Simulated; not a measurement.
# TaN/AlN/RuAl: conductance against the thickness of the layer

Aim: the conductance of TaN/AlN/RuAl junctions as the barrier thickens. The lower electrode is TaN rock salt(001), the upper one RuAl B2(001); the barrier is AlN zinc blende(001) (N and Al faces). In the first transport cell, after relaxation, the nearest pair of electrode and barrier is Ta–N at 2.21 Å, at a slant, at the lower face and Al–Al at 2.85 Å, at a slant, at the upper one. All share a net of side 3.118 Å, which strains the lower electrode by -0.2 %, the upper one by +3.9 % and the barrier by +0.2 %, against typed lattice constants near PBE's. The first steps treat the bulk electrodes alone.

Program: an electronic-structure code. Level of theory: PBE DFT, plane waves, PAW files, in the first sound run; inputs show where later runs differ. Results are calculated unless marked as measured.

Report form: the programs' logs are mostly left out.

### 1. Starting point

It takes space group I4/mmm (No. 139, tetragonal). Conventional cell: a = 3.118 Å, b = 3.118 Å, c = 4.427 Å, α = 90.00°, β = 90.00°, γ = 90.00°. N has 6 Ta at 2.20 to 2.21 Å nearest. Nearest to Ta lie 6 N at 2.20 to 2.21 Å. Farther neighbours and most contacts between anions are not listed.

### 2. The strained electrode, 4 atoms, electrode TaN rock salt(001)

The electrode is held to the junction's net and relaxed along the normal; its spacing is used for the ideal lead layers.

input.yaml reads:

```yaml
crystal:
  lattice:
    - [3.118, 0.0, 0.0]
    - [0.0, 3.118, 0.0]
    - [0.0, 0.0, 4.4273374788]
  atoms:
    - { symbol: "N", position: [0.0, 0.0, 0.0] }
    - { symbol: Ta, position: [0.5, 0.5, 0.0] }
    - { symbol: "N", position: [0.5, 0.5, 0.5] }
    - { symbol: Ta, position: [0.0, 0.0, 0.5] }
kpoints:
  mp_grid: { grid: [12, 12, 7] }
scf:
  occupations: { method: fermi_dirac, width: 0.1 }
  max_iter: 150
hamiltonian:
  xc: pbe
relax:
  f_tol: 0.01
  max_steps: 40
  cell: { fix: [a, b, angles] }
```

Started as:

```bash
$ dft run input.yaml --threads 4 --pin off --max-ram 12288MiB --backend cpu --events-out ev --progress --plain --runs-dir out
```

The job ended after 5.5 s (4 threads of Arm Neoverse V2, shared host; peak memory 0.4 GiB).

The steps of the relaxation:

| step | energy less that of the first step (eV) | largest force component (eV/Å) | pressure (GPa) | volume (Å³) |
| --- | --- | --- | --- | --- |
| 1 | 0.0000 | 0.0000 | 0.46 | 43.04 |
| 2 | -0.0003 | 0.0000 | 0.91 | 42.98 |
| 3 | -0.0003 | 0.0000 | 0.87 | 42.99 |
| 4* | -0.0002 | 0.0000 | 0.87 | 42.99 |

Relaxation steps marked * repeat the geometry before them on a plane-wave basis chosen anew for their cell, so energy and pressure can jump there.

The run keeps the 32 symmetry operations that it works with, so distortions that break them were not tested.

| cell as run | before | after | change |
| --- | --- | --- | --- |
| a (Å) | 3.118 | 3.118 | +0.0 % |
| b (Å) | 3.118 | 3.118 | +0.0 % |
| c (Å) | 4.427 | 4.422 | -0.1 % |
| volume (Å³/atom) | 10.76 | 10.75 | -0.1 % |

The relaxed structure:

```xyz
4
Lattice="3.1180 0.0000 0.0000 0.0000 3.1180 0.0000 0.0000 0.0000 4.4218" Properties=species:S:1:pos:R:3 pbc="T T T"
N     0.0000    0.0000    0.0000
Ta    1.5590    1.5590    0.0000
N     1.5590    1.5590    2.2109
Ta    0.0000    0.0000    2.2109
```

This step gave:

```
free energy  : -20635.8680 eV
Fermi energy : 21.43 eV
pressure     : 0.8666 GPa
```

The cell shrank by 0.1 % in volume.

### 3. Layer spacing of the electrode, 2 atoms, electrode RuAl B2(001)

System of this step: AlRu (RuAl). The structure is tetragonal, space group P4/mmm (No. 123). Conventional cell: a = 3.118 Å, b = 3.118 Å, c = 2.917 Å, α = 90.00°, β = 90.00°, γ = 90.00°. Ru has 8 Al at 2.64 Å and 2 Ru at 2.92 Å nearest. Nearest to Al lie 8 Ru at 2.64 Å and 2 Al at 2.92 Å. Farther neighbours are not listed.

input.yaml, the sections that differ from step 2:

```yaml
crystal:
  lattice:
    - [3.118, 0.0, 0.0]
    - [0.0, 3.118, 0.0]
    - [0.0, 0.0, 2.9174]
  atoms:
    - { symbol: Ru, position: [0.0, 0.0, 0.0] }
    - { symbol: Al, position: [0.5, 0.5, 0.5] }
kpoints:
  mp_grid: { grid: [12, 12, 11] }
# scf, hamiltonian, relax: as in step 2
```

It took 3 s on 4 threads; peak memory 0.36 GiB; 11 s of CPU time.

The steps of the relaxation:

| step | energy less that of the first step (eV) | largest force component (eV/Å) | pressure (GPa) | volume (Å³) |
| --- | --- | --- | --- | --- |
| 1 | 0.0000 | 0.0000 | -7.75 | 28.36 |
| 2 | -0.0001 | 0.0000 | -7.21 | 28.28 |
| 3 | -0.0001 | 0.0000 | -7.39 | 28.31 |
| 4* | -0.0001 | 0.0000 | -7.39 | 28.31 |

Relaxation steps marked * repeat the geometry before them on a plane-wave basis chosen anew for their cell, so energy and pressure can jump there.

The run keeps the 16 symmetry operations that it works with, so distortions that break them were not tested.

| conventional cell, symmetrised | before | after | change |
| --- | --- | --- | --- |
| a (Å) | 3.118 | 3.118 | +0.0 % |
| b (Å) | 3.118 | 3.118 | +0.0 % |
| c (Å) | 2.917 | 2.912 | -0.2 % |
| volume (Å³/atom) | 14.18 | 14.15 | -0.2 % |

The relaxed structure:

```xyz
2
Lattice="3.1180 0.0000 0.0000 0.0000 3.1180 0.0000 0.0000 0.0000 2.9116" Properties=species:S:1:pos:R:3 pbc="T T T"
Ru    0.0000    0.0000    0.0000
Al    1.5590    1.5590    1.4558
```

This step gave:

* free energy: -6417.4221 eV
* Fermi energy: 15.11 eV
* pressure: -7.390 GPa

The cell shrank by 0.2 % in volume.

### 4. Relaxing the interfaces

System of this step: TaN/AlN/RuAl. The cell holds 20 atoms: 8 N, 4 Ta, 6 Al and 2 Ru. Its edges and angles: a = 3.118 Å, b = 3.118 Å, c = 37.722 Å, α = 90.0°, β = 90.0°, γ = 90.0°. Vacuum lies along c.

The starting distances are typed guesses, too rough for a quantity that is exponential in distance. A short slab in vacuum serves: only the barrier and the layers next to it are taken over, and later cells can add or drop layers in the barrier's middle. The dipole correction removes the field that unlike faces would set up across the vacuum.

input.yaml reads:

```yaml
crystal:
  lattice:
    - [3.118, 0.0, 0.0]
    - [0.0, 3.118, 0.0]
    - [0.0, 0.0, 37.7218956424]
  atoms:
    - { symbol: "N", position: [0.5, 0.5, 0.2120784193] }
    - { symbol: Ta, position: [0.0, 0.0, 0.2120784193] }
    - { symbol: "N", position: [0.0, 0.0, 0.2707623402] }
    - { symbol: Ta, position: [0.5, 0.5, 0.2707623402] }
    - { symbol: "N", position: [0.5, 0.5, 0.329446261] }
    - { symbol: Ta, position: [0.0, 0.0, 0.329446261] }
    - { symbol: "N", position: [0.0, 0.0, 0.3881301819] }
    - { symbol: Ta, position: [0.5, 0.5, 0.3881301819] }
    - { symbol: "N", position: [0.5, 0.0, 0.4385763159] }
    - { symbol: Al, position: [0.5, 0.5, 0.4676929431] }
    - { symbol: "N", position: [0.0, 0.5, 0.4968095702] }
    - { symbol: Al, position: [0.0, 0.0, 0.5259261973] }
    - { symbol: "N", position: [0.5, 0.0, 0.5550428244] }
    - { symbol: Al, position: [0.5, 0.5, 0.5841594515] }
    - { symbol: "N", position: [0.0, 0.5, 0.6132760787] }
    - { symbol: Al, position: [0.0, 0.0, 0.6423927058] }
    - { symbol: Al, position: [0.5, 0.5, 0.6719120344] }
    - { symbol: Ru, position: [0.0, 0.0, 0.7105818832] }
    - { symbol: Al, position: [0.5, 0.5, 0.7492517319] }
    - { symbol: Ru, position: [0.0, 0.0, 0.7879215807] }
kpoints:
  mp_grid: { grid: [8, 8, 1] }
scf:
  occupations: { method: fermi_dirac, width: 0.1 }
  max_iter: 150
hamiltonian:
  xc: pbe
efield:
  axis: 3
  dipole_correction: true
relax:
  f_tol: 0.04
  max_steps: 60
output:
  forces: true
```

Elapsed: 1.8 min, on 4 threads; peak memory 1.3 GiB; 7.1 min of CPU time.

Step by step:

| step | energy less that of the first step (eV) | largest force component (eV/Å) |
| --- | --- | --- |
| 1 | 0.0000 | 4.0056 |
| 2 | -1.8900 | 2.6353 |
| 3 | -2.6240 | 1.1441 |
| 4 | -2.8265 | 0.2741 |
| 5 | -2.8671 | 0.3874 |
| 6 | -2.8795 | 0.0889 |
| 7 | -2.8800 | 0.0165 |

Forces are held to the 4 operations that the run works with; a distortion that breaks them can't arise in this run.

The atoms that moved most (Å):

| atom | dx | dy | dz | length |
| --- | --- | --- | --- | --- |
| Al17 | 0.000 | 0.000 | 0.661 | 0.661 |
| Al19 | 0.000 | 0.000 | 0.499 | 0.499 |
| N7 | 0.000 | 0.000 | -0.380 | 0.380 |
| Ru18 | 0.000 | 0.000 | 0.348 | 0.348 |
| N1 | 0.000 | 0.000 | -0.348 | 0.348 |
| Ru20 | 0.000 | 0.000 | 0.296 | 0.296 |
| N3 | 0.000 | 0.000 | -0.245 | 0.245 |
| Ta6 | 0.000 | 0.000 | -0.229 | 0.229 |

This step gave:

| Property | Result |
| --- | --- |
| free energy | -57797.5596 eV |
| Fermi energy | 8.143 eV |

The largest force component on a free atom ends at 0.016 eV/Å. At one or more of this run's solves the program warned of density in the dipole ramp over its bound, where dipole, forces and levels can be off.

### 5. Transmission over a wide range of energy

This step: PBE DFT, plane waves, PAW files; ballistic transmission by layer matching between semi-infinite leads.

System of this step: TaN/AlN/RuAl. The cell holds 47 atoms: 16 N, 12 Ta, 12 Al and 7 Ru. Its edges and angles: a = 3.118 Å, b = 3.118 Å, c = 69.899 Å, α = 90.0°, β = 90.0°, γ = 90.0°. Regions: left electrode, 24 atoms (12 N and 12 Ta); barrier, 8 atoms (4 N and 4 Al); right electrode, 15 atoms (8 Al and 7 Ru). Vacuum lies along c.

The relaxed core is set between ideal electrode layers (this cell holds 8 atomic planes between the electrodes; where that differs from the relaxed slab, whole periods were copied in or cut out without a new relaxation), which the solver continues as semi-infinite leads. A wide energy window on a coarse mesh (12×12) shows where the Fermi level lies against the barrier's bands; the projected density of states shows how far the metals' states reach in.

input.yaml reads:

```yaml
crystal:
  lattice:
    - [3.118, 0.0, 0.0]
    - [0.0, 3.118, 0.0]
    - [0.0, 0.0, 69.8987854963]
  atoms:
    - { symbol: "N", position: [0.5, 0.5, 0.1001448015] }
    - { symbol: Ta, position: [0.0, 0.0, 0.1001448015] }
    - { symbol: "N", position: [0.0, 0.0, 0.1317746462] }
    - { symbol: Ta, position: [0.5, 0.5, 0.1317746462] }
    - { symbol: "N", position: [0.5, 0.5, 0.1634044909] }
    - { symbol: Ta, position: [0.0, 0.0, 0.1634044909] }
    - { symbol: "N", position: [0.0, 0.0, 0.1950343355] }
    - { symbol: Ta, position: [0.5, 0.5, 0.1950343355] }
    - { symbol: "N", position: [0.5, 0.5, 0.2266641802] }
    - { symbol: Ta, position: [0.0, 0.0, 0.2266641802] }
    - { symbol: "N", position: [0.0, 0.0, 0.2582940249] }
    - { symbol: Ta, position: [0.5, 0.5, 0.2582940249] }
    - { symbol: "N", position: [0.5, 0.5, 0.2899238696] }
    - { symbol: Ta, position: [0.0, 0.0, 0.2899238696] }
    - { symbol: "N", position: [0.0, 0.0, 0.3215537143] }
    - { symbol: Ta, position: [0.5, 0.5, 0.3215537143] }
    - { symbol: "N", position: [0.5, 0.5, 0.3531835589] }
    - { symbol: Ta, position: [0.0, 0.0, 0.3531835589] }
    - { symbol: "N", position: [0.0, 0.0, 0.3848134036] }
    - { symbol: Ta, position: [0.5, 0.5, 0.3848134036] }
    - { symbol: "N", position: [0.5, 0.5, 0.4164432483] }
    - { symbol: Ta, position: [0.0, 0.0, 0.4164432483] }
    - { symbol: "N", position: [0.0, 0.0, 0.4446698744] }
    - { symbol: Ta, position: [0.5, 0.5, 0.4530261403] }
    - { symbol: "N", position: [0.5, 0.0, 0.4754605277] }
    - { symbol: Al, position: [0.5, 0.5, 0.4920373292] }
    - { symbol: "N", position: [0.0, 0.5, 0.5078540579] }
    - { symbol: Al, position: [0.0, 0.0, 0.5234551914] }
    - { symbol: "N", position: [0.5, 0.0, 0.5392891099] }
    - { symbol: Al, position: [0.5, 0.5, 0.5549314065] }
    - { symbol: "N", position: [0.0, 0.5, 0.5706245715] }
    - { symbol: Al, position: [0.0, 0.0, 0.5869670503] }
    - { symbol: Al, position: [0.5, 0.5, 0.6127051921] }
    - { symbol: Ru, position: [0.0, 0.0, 0.6290975407] }
    - { symbol: Al, position: [0.5, 0.5, 0.6499250528] }
    - { symbol: Ru, position: [0.0, 0.0, 0.6707525649] }
    - { symbol: Al, position: [0.5, 0.5, 0.6915800771] }
    - { symbol: Ru, position: [0.0, 0.0, 0.7124075892] }
    - { symbol: Al, position: [0.5, 0.5, 0.7332351014] }
    - { symbol: Ru, position: [0.0, 0.0, 0.7540626135] }
    - { symbol: Al, position: [0.5, 0.5, 0.7748901256] }
    - { symbol: Ru, position: [0.0, 0.0, 0.7957176378] }
    - { symbol: Al, position: [0.5, 0.5, 0.8165451499] }
    - { symbol: Ru, position: [0.0, 0.0, 0.8373726621] }
    - { symbol: Al, position: [0.5, 0.5, 0.8582001742] }
    - { symbol: Ru, position: [0.0, 0.0, 0.8790276863] }
    - { symbol: Al, position: [0.5, 0.5, 0.8998551985] }
kpoints:
  mp_grid: { grid: [10, 10, 1] }
scf:
  occupations: { method: fermi_dirac, width: 0.1 }
  max_iter: 150
hamiltonian:
  xc: pbe
output:
  transmission:
    kmesh: [12, 12]
    e_range: [-3, 3]
    de: 0.1
    leads: [[10, 12], [39, 41]]
  dos: { projected: true, e_range: [-6, 5], de: 0.05 }
  write_potential: true
  write_density: true
  volumetric_format: npy
  elf: true
```

Elapsed: 11 min, on 4 threads; peak memory 7.5 GiB; 38 min of CPU time.

This step gave:

```yaml
free_energy: -172967.2036 eV
fermi_energy: 13.30 eV
level_to_which_the_leads_are_filled: 0 eV from the Fermi level
transmission_at_the_fermi_level_a_spin_zone_mean: 4.99e-4
channels_of_the_lower_lead: 1.944
channels_of_the_upper_lead: 1.556
potential_step_in_the_lower_lead: 7.2 meV
potential_step_in_the_upper_lead: 9.2 meV
```

One spin. Transmission, zone mean against energy, zero at the Fermi level:

| energy (eV) | transmission, zone mean |
| --- | --- |
| -3.00 | 0.0353 |
| -2.80 | 0.00180 |
| -2.70 | 5.0e-4 |
| -2.50 | 1.2e-4 |
| -2.40 | 4.2e-4 |
| -2.20 | 1.3e-4 |
| -2.00 | 3.6e-4 |
| -1.90 | 1.5e-4 |
| -1.70 | 6.8e-4 |
| -1.50 | 0.00108 |
| -1.40 | 1.5e-4 |
| -1.20 | 9.7e-5 |
| -1.10 | 1.0e-4 |
| -0.90 | 3.1e-4 |
| -0.70 | 0.00198 |
| -0.60 | 0.00401 |
| -0.40 | 0.00209 |
| -0.20 | 5.7e-4 |
| -0.10 | 4.9e-4 |
| 0.00 | 5.0e-4 |
| 0.10 | 2.7e-4 |
| 0.20 | 0.00537 |
| 0.40 | 1.8e-4 |
| 0.60 | 1.2e-4 |
| 0.70 | 2.9e-4 |
| 0.90 | 4.7e-4 |
| 1.10 | 7.0e-4 |
| 1.20 | 4.9e-4 |
| 1.40 | 8.9e-4 |
| 1.50 | 0.00134 |
| 1.70 | 0.00198 |
| 1.90 | 0.0101 |
| 2.00 | 0.0159 |
| 2.10 | 0.0239 |
| 2.20 | 0.0213 |
| 2.40 | 0.0230 |
| 2.50 | 0.0435 |
| 2.70 | 0.0277 |
| 2.80 | 0.0629 |
| 3.00 | 0.0712 |

One spin. The open channels, zone mean by energy, zero at the Fermi level:

| energy (eV) | lower lead | upper lead |
| --- | --- | --- |
| -3.00 | 0.576 | 1.12 |
| -2.70 | 0.799 | 1.15 |
| -2.40 | 0.910 | 0.757 |
| -2.10 | 1.02 | 0.535 |
| -1.90 | 1.17 | 1.09 |
| -1.60 | 1.31 | 0.910 |
| -1.30 | 1.36 | 1.05 |
| -1.00 | 1.58 | 1.65 |
| -0.70 | 1.69 | 2.55 |
| -0.40 | 1.78 | 2.16 |
| -0.10 | 2.03 | 1.69 |
| 0.00 | 1.94 | 1.56 |
| 0.10 | 1.96 | 1.39 |
| 0.40 | 1.82 | 0.868 |
| 0.70 | 2.12 | 0.604 |
| 1.00 | 2.65 | 0.438 |
| 1.30 | 2.65 | 0.382 |
| 1.60 | 3.08 | 0.424 |
| 1.90 | 3.55 | 0.597 |
| 2.10 | 2.74 | 0.569 |
| 2.40 | 2.64 | 0.715 |
| 2.70 | 2.14 | 0.938 |
| 3.00 | 2.28 | 1 |

Transmission over k1 and k2. At 0.0000 eV from the Fermi level; zeros and values more than six decades under the largest are shown at that floor.

log10 of the mean of each cell; the least values stand at a floor. Values, 12 rows by 12 columns:
```
-2.9 -3.5 -2.5 -3.2 -4.2 -4.1 -7.9 -4.1 -4.2 -3.2 -2.5 -3.5
-7.9 -4.2 -2.9 -3.6 -4.3 -5.5 -7.9 -5.5 -4.3 -3.6 -2.9 -4.2
-3.0 -3.5 -3.3 -3.5 -5.9 -6.9 -7.9 -6.9 -5.9 -3.5 -3.3 -3.5
-4.4 -4.8 -5.4 -6.4 -6.6 -7.6 -7.7 -7.6 -6.6 -6.4 -5.4 -4.8
-6.3 -5.9 -5.2 -4.8 -6.8 -4.2 -6.1 -4.2 -6.8 -4.8 -5.2 -5.9
-7.9 -7.9 -7.9 -7.9 -7.9 -2.4 -7.9 -2.4 -7.9 -7.9 -7.9 -7.9
-6.3 -5.9 -5.2 -4.8 -6.8 -4.2 -6.1 -4.2 -6.8 -4.8 -5.2 -5.9
-4.4 -4.8 -5.4 -6.4 -6.6 -7.6 -7.7 -7.6 -6.6 -6.4 -5.4 -4.8
-3.0 -3.5 -3.3 -3.5 -5.9 -6.9 -7.9 -6.9 -5.9 -3.5 -3.3 -3.5
-7.9 -4.2 -2.9 -3.6 -4.3 -5.5 -7.9 -5.5 -4.3 -3.6 -2.9 -4.2
-2.9 -3.5 -2.5 -3.2 -4.2 -4.1 -7.9 -4.1 -4.2 -3.2 -2.5 -3.5
-2.9 -1.9 -7.9 -3.3 -3.7 -7.9 -7.9 -7.9 -3.7 -3.3 -7.9 -1.9
```
Columns: k1 (b1) from -0.5 to 0.417; rows upwards: k2 (b2) from -0.5 to 0.417.

Open channels of the lower lead over k1 and k2. At 0.0000 eV from the Fermi level.

Ten even steps from '_' (0.00) to '@' (3.00):
```
**********--@@--********
__******@@**@@**@@******
******@@**--**--**@@****
****@@**************@@**
**--**--**********--**--
__@@@@**************@@@@
**--**--**********--**--
****@@**************@@**
******@@**--**--**@@****
__******@@**@@**@@******
**********--@@--********
****__******__******__**
```
Columns: k1 (b1) from -0.5 to 0.417; rows upwards: k2 (b2) from -0.5 to 0.417.

Open channels of the upper lead over k1 and k2. At 0.0000 eV from the Fermi level.

Ten even steps from '_' (1.00) to '@' (3.00):
```
@@@@++++++______++++++@@
++++____++______++____++
++++__________________++
@@++++______________++++
__________++@@++________
__________@@@@@@________
__________++@@++________
@@++++______________++++
++++__________________++
++++____++______++____++
@@@@++++++______++++++@@
@@@@++++@@______@@++++@@
```
Columns: k1 (b1) from -0.5 to 0.417; rows upwards: k2 (b2) from -0.5 to 0.417.

Projected DOS an atom over height of the atomic layer and energy from the Fermi level. Layers: TaN TaN TaN TaN TaN TaN TaN TaN TaN TaN TaN N Ta N Al N Al N Al N Al Al Ru Al Ru Al Ru Al Ru Al Ru Al Ru Al Ru Al; projections on atoms miss part of the total, and the computed bands can run out at the top of the range; a column is the mean of 3 neighbouring layers, the last of those left over.

Ten even steps from '0' (0.01 states/eV) to '9' (2.10 states/eV), each cell a mean:
```
333230011111
433330012121
454330012121
444330012122
322210011012
322110010003
222110011112
212110014242
211110017473
111110029594
111100036353
111010036485
111110034232
000010044343
000114135354
000015235464
000115244332
000124232111
000222211011
211222221111
211221112222
322311112222
```
Columns: height of the atomic layer (Å) from 9.21 to 61.4 (not evenly spaced); rows upwards: energy from the Fermi level (eV) from -6 to 3.15.

ELF in the ca plane at fractional y = 0.000, with atoms of Ta and N and Al and Ru within 0.2 Å of it. It is the smooth field of the valence electrons, not physical close to the nuclei.

Ten even steps from '0' (0.00) to '9' (0.78), each cell a mean:
```
00000000001233212785772885893585772796794485
00000000001122221478742699973378842589983268
00000000000112222222222345542222222345542222
00000000000011223332222222222222222222222222
00000000000112222222222233332222222233332222
00000000000122222245422478752245522468863235
00000000001223212698962799983488962699994388
00000000001233212861573872593571482782494482
```
Columns run along c (16.0 Å, from fractional 0.00 to 0.23 of the cell), rows up along a (3.1 Å). Atoms in or near the plane, at fractional coordinates: Ta at (0.10, 0.00), N at (0.13, 0.00), Ta at (0.16, 0.00), N at (0.20, 0.00), Ta at (0.23, 0.00).

Valence density in the ca plane at fractional y = 0.000, with atoms of Ta and N and Al and Ru within 0.2 Å of it. It is the smooth field of the valence electrons, not physical close to the nuclei.

Ten even steps from '0' (0.0 e/Å³) to '9' (4.3 e/Å³), each cell a mean:
```
00000000000000000499941147621389951147631279
00000000000000000146410112210136520012210135
00000000000000000001000000000001100000000001
00000000000000000000000000000000000000000000
00000000000000000000000000000000000000000000
00000000000000000012200011100012210011100012
00000000000000000279730135410269831125421159
00000000000000000498951258721398961158731289
```
Columns run along c (16.0 Å, from fractional 0.00 to 0.23 of the cell), rows up along a (3.1 Å). Atoms in or near the plane, at fractional coordinates: Ta at (0.10, 0.00), N at (0.13, 0.00), Ta at (0.16, 0.00), N at (0.20, 0.00), Ta at (0.23, 0.00).

Electrostatic potential energy in the ca plane at fractional y = 0.000, with atoms of Ta and N and Al and Ru within 0.2 Å of it. With pseudopotentials it is smooth inside the atoms' cores, unlike the true potential.

Ten even steps from '0' (-54 eV) to '9' (17 eV), each cell a mean:
```
87313874101575126999999999987887799999987787
89878986434788779999999999987777899999997767
99999998777899999997458999998887547999999888
99999999989999999984006999999996004899999999
99999999888999999995127999999997215999999999
99989987656899999999789999998778779999998778
88546885212687448999999999987777899999987776
86102774000474005999999999987887799999987887
```
Columns run along c (16.0 Å, from fractional 0.37 to 0.60 of the cell; values clipped at the 3rd and 97th percentile), rows up along a (3.1 Å). Atoms in or near the plane, at fractional coordinates: N at (0.38, 0.00), Ta at (0.42, 0.00), N at (0.44, 0.00), N at (0.48, 0.50), Al at (0.52, 0.00), N at (0.54, 0.50), Al at (0.59, 0.00).

At the Fermi level the transmission is 5.0e-4, as a zone mean for one spin on this coarse mesh. At the Fermi level the layers of this cell's barrier hold from 0.0069 to 0.35 states an eV and atom. In the worse lead the potential repeats within 9.2 meV, which the program lets pass.

(Part 1 of 3 ends here.)

[Logs are printed without paths, hosts, clocks, repeated set-up lines and the standing remarks that a program may print on its own settings, such as how far it seeks lower states.]

[Hosts, paths, dates, database ids (printed as entryN), source tags and the programs' standing remarks are cut or masked in the printed files.]
